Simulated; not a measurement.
## LuPO4: pressure and energy above given cell as volume ratio varies

Plane-wave density functional theory, PAW datasets, Gaussian smearing 0.05 eV: equation of state, the given cell scaled in volume with shape and atoms relaxed at each volume. The results are calculated, by an electronic-structure code.

The cell before it is scaled or strained (space group I4_1/amd, No. 141):
```
LuPO4
1.0
     -3.3981     3.3981     2.9773
      3.3981    -3.3981     2.9773
      3.3981     3.3981    -2.9773
P Lu O
2 2 8
Direct
  0.50000 0.50000 0.00000
  0.25000 0.75000 0.50000
  0.75000 0.25000 0.50000
  0.00000 0.00000 0.00000
  0.16130 0.33790 0.82340
  0.58870 0.91210 0.67660
  0.23540 0.91210 0.32340
  0.51460 0.33790 0.17660
  0.66210 0.83870 0.17660
  0.08790 0.76460 0.67660
  0.08790 0.41130 0.32340
  0.66210 0.48540 0.82340
```

Settings of every row: paw set soft_2; functional r2SCAN; spin treatment none; moment partition spheres; spin axis none; wave cutoff 500 eV; k mesh 4x4x4; symmetry use detected.

Atom hubbard u: 0 on all atoms.

```
row  volume ratio  V (Å³/atom)  pressure (GPa)  energy above given cell (meV per atom)
  1          0.96       11.001               ?                                       ?
  2          0.98        11.23           3.399                                    2.37
  3             1        11.46           0.009                                       0
  4          1.02       11.689          -2.922                                    2.14
  5          1.04       11.918          -5.458                                     8.2
  6          1.07       12.262          -8.587                                   23.44
```

Question: what pressure and energy above given cell should row 1 give?

Worked fit of pressure. Take u = (V_r/V)^(2/3) − 1 with V_r = 11.689 Å³ an atom, which is twice the finite (Eulerian) strain; such expansions in the strain, on which the Birch-Murnaghan equation of state is built, carry the rest volume and the bulk modulus. The shown rows have u = 0.02707, 0.01328, 0, -0.01285, -0.0314. Least squares give pressure = −2.9236 + 208.915 × u + 909.5 × u² GPa; a straight line predicts inner rows, each left out in turn, worse (root mean square 0.37 against 0.0025 GPa). The rows lie off it by 0.001, -0.002, 0.002, 0.000, 0.000. The pressure vanishes at u = 0.0132, or V = 11.46 Å³ an atom, and there the bulk modulus with shape and atoms relaxed is B = −V dP/dV = (2/3)(1 + u) dP/du = 157 GPa. The withheld row has u = 0.04127, so the fit gives −2.9236 + 208.915 × (0.04127) + 909.5 × (0.04127)² = 7.247 GPa.

The calculation gave 7.266 GPa. The fit lies 0.019 GPa (0.12 % of the column's range) below it; its largest miss of a shown row is 0.002 GPa. This row lies beyond the range of the fit.

Worked fit of energy above given cell. Take u = (V_r/V)^(2/3) − 1 with V_r = 11.689 Å³ an atom, which is twice the finite (Eulerian) strain; such expansions in the strain, on which the Birch-Murnaghan equation of state is built, carry the rest volume and the bulk modulus. The shown rows have u = 0.02707, 0.01328, 0, -0.01285, -0.0314. Least squares give energy above given cell = 2.163 − 311.2 × u + 11708.9 × u² meV per atom; a straight line predicts inner rows, each left out in turn, worse (root mean square 4.7 against 0.13 meV per atom). The rows lie off it by 0.05, -0.10, -0.02, 0.10, -0.04 (root mean square 0.07 meV per atom). The withheld row has u = 0.04127, so the fit gives 2.163 − 311.2 × (0.04127) + 11708.9 × (0.04127)² = 9.26 meV per atom.

The calculation gave 9.94 meV per atom. The fit lies 0.68 meV per atom (6.8 % of the value, 2.9 % of the column's range) below it; its largest miss of a shown row is 0.10 meV per atom. This row lies beyond the range of the fit.

Wall-clock times with 12 atoms in the input, where recorded: r2SCAN fixed-volume relaxation (5 runs), 20 to 25 s each; r2SCAN single point, 28 s. They ran on 4 threads of Arm Neoverse V2. Launch command: `dft run input.yaml --threads 4 --pin off --max-ram 8192MiB --backend cpu --events-out ev --progress --plain --runs-dir out`. This isn't a like-for-like benchmark. The hosts were shared with other jobs. The program was a development build.
